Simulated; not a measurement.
Theory: DFT PBE, scalar-relativistic, plane waves, PAW. Settings: cutoff 420 eV, Γ-centred meshes spaced at most about 0.3 Å⁻¹, and about 0.25 Å⁻¹ or finer for metals (2π included), Gaussian smearing. No spin polarisation.

Each guess is relaxed in cell and atoms at zero pressure, on a coarse mesh first where it starts far from rest and then on a converged one. The steps can't lower the symmetry of the start, but it can rise. Energies are static (0 K, no zero-point motion).

Two unrelaxed guesses for Ga3W:

A.

```
Ga W
1.0
     0.00000    3.23541    3.23541
     3.23541    0.00000    3.23541
     3.23541    3.23541    0.00000
Ga W
3 1
Direct
  0.25000 0.25000 0.25000
  0.75000 0.75000 0.75000
  0.50000 0.50000 0.50000
  0.00000 0.00000 0.00000
```

B.

```
Ga W
1.0
     4.52352    0.00000    0.00000
     0.00000    4.52352    0.00000
     0.00000    0.00000    4.52352
Ga W
3 1
Direct
  0.00000 0.50000 0.50000
  0.50000 0.00000 0.50000
  0.50000 0.50000 0.00000
  0.00000 0.00000 0.00000
```

**Question.** Which guess leads to the lower structure, and by how much?

**Answer.** B ends lower, by 218 meV/atom. A: Fm-3m at 16.9 Å³/atom → Fm-3m (BiF3 (D0_3) type) at 16.4 Å³/atom; B: Pm-3m at 23.1 Å³/atom → Pm-3m (Cu3Au (L1_2) type) at 15.8 Å³/atom. Counting all near atoms (those within 1.25 times the shortest distance at each site; a plus sign parts nearer from farther groups), the end of A has Ga 8+6, W 8+6 and the end of B has Ga 12, W 12. End of A. Conventional cell: a = 6.408 Å. Ga on a site of symmetry -43m is surrounded by 4 Ga at 2.77 Å, 4 W at 2.77 Å and 6 Ga at 3.20 Å; Ga on a site of symmetry m-3m has 8 Ga at 2.77 Å and 6 W at 3.20 Å; W is surrounded by 8 Ga at 2.77 Å and 6 Ga at 3.20 Å. End of B. Conventional cell: a = 3.982 Å. Around Ga lie 4 W at 2.82 Å and 8 Ga at 2.82 Å; W has 12 Ga at 2.82 Å.

Cells without such a test can be saddle points. Shaken at random and relaxed again, the end of B falls into a cell with space group P2_1/m (No. 11), 207 meV/atom lower and the lowest form computed, so it is a saddle point or a shallow minimum. Even the lowest of the cells shown lies +0.38 eV/atom against the elements. Spin–orbit coupling, which can matter for W, is left out. Some structure types and database cells were kept out of the candidates from the start, so a known form may be missing.
